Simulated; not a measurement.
**BeI2: a single-point run**

The task is a single-point run on BeI2. The structure is shown as the input types it. The cell is built on a prototype (CdI2 type) and needn't be the phase found in nature.

Computed with an electronic-structure code (density functional or hybrid calculation with the settings of its input, plane waves (as first typed), unless a step's input says otherwise).

2 further runs of the same task are left out: 2 that didn't finish.

## Step 1: The structure to begin with

It takes space group P-3m1 (No. 164, trigonal). Conventional cell: a = 3.833 Å, b = 3.833 Å, c = 6.658 Å, α = 90.00°, β = 90.00°, γ = 120.00°. Around Be (site symmetry -3m) lie 6 I at 2.68 Å. Around I (site symmetry 3m) lie 3 Be at 2.68 Å.

As a file:

```
Be I
1.0
     3.83307    0.00000    0.00000
    -1.91654    3.31954    0.00000
     0.00000    0.00000    6.65761
Be I
1 2
Cartesian
  0.0000 0.0000 0.0000
  0.0000 2.2130 1.5152
  1.9165 1.1065 5.1425
```

## Step 2: The run

Contents of input.yaml:

```yaml
crystal:
  lattice:
    - [3.833070822, 0.0, 0.0]
    - [-1.916535411, 3.3195367064, 0.0]
    - [0.0, 0.0, 6.6576119053]
  atoms:
    - { symbol: Be, position: [0.0, 0.0, 0.0] }
    - { symbol: I, position: [0.3333333333, 0.6666666667, 0.2275818555] }
    - { symbol: I, position: [0.6666666667, 0.3333333333, 0.7724181445] }
kpoints:
  mp_grid: { grid: [6, 6, 2] }
hamiltonian:
  xc: hse06
scf:
  occupations: { method: fixed }
  n_extra_bands: 4
  convergence: { dr2_threshold: 0.01 }
  max_iter: 85
output:
  forces: true
  stress: true
  eigenvalues: true
```

Launch:

```bash
$ dft run input.yaml --threads 4 --pin off --max-ram 3686MiB --backend cpu --events-out ev --progress --plain --runs-dir out
```

Q: Will this input give a usable result? If not, why, and what should change?

The run converged and reported no error, with warnings (force scf threshold loose, stress exchange threshold loose, stress scf threshold loose). Its log warns: «scf.convergence.dr2_threshold = 1e-2 eV is looser than this run's default, which is 1e-7 eV or tighter. The error in the forces grows as the threshold's square root ...»

The threshold asked is loose, but the program put off the close and ended at dr2 = 1.7e-9, so little accuracy was lost here.

Run again and compare: delete scf.convergence.dr2_threshold (the default then holds).

Timing: two timed runs behind this (inputs of 3 atoms) took 16 s of wall time each, on 4 threads of Arm Neoverse V1. Of these: HSE06 single point, 16 s. The hosts were shared, so the times are rough. The program was a development build.
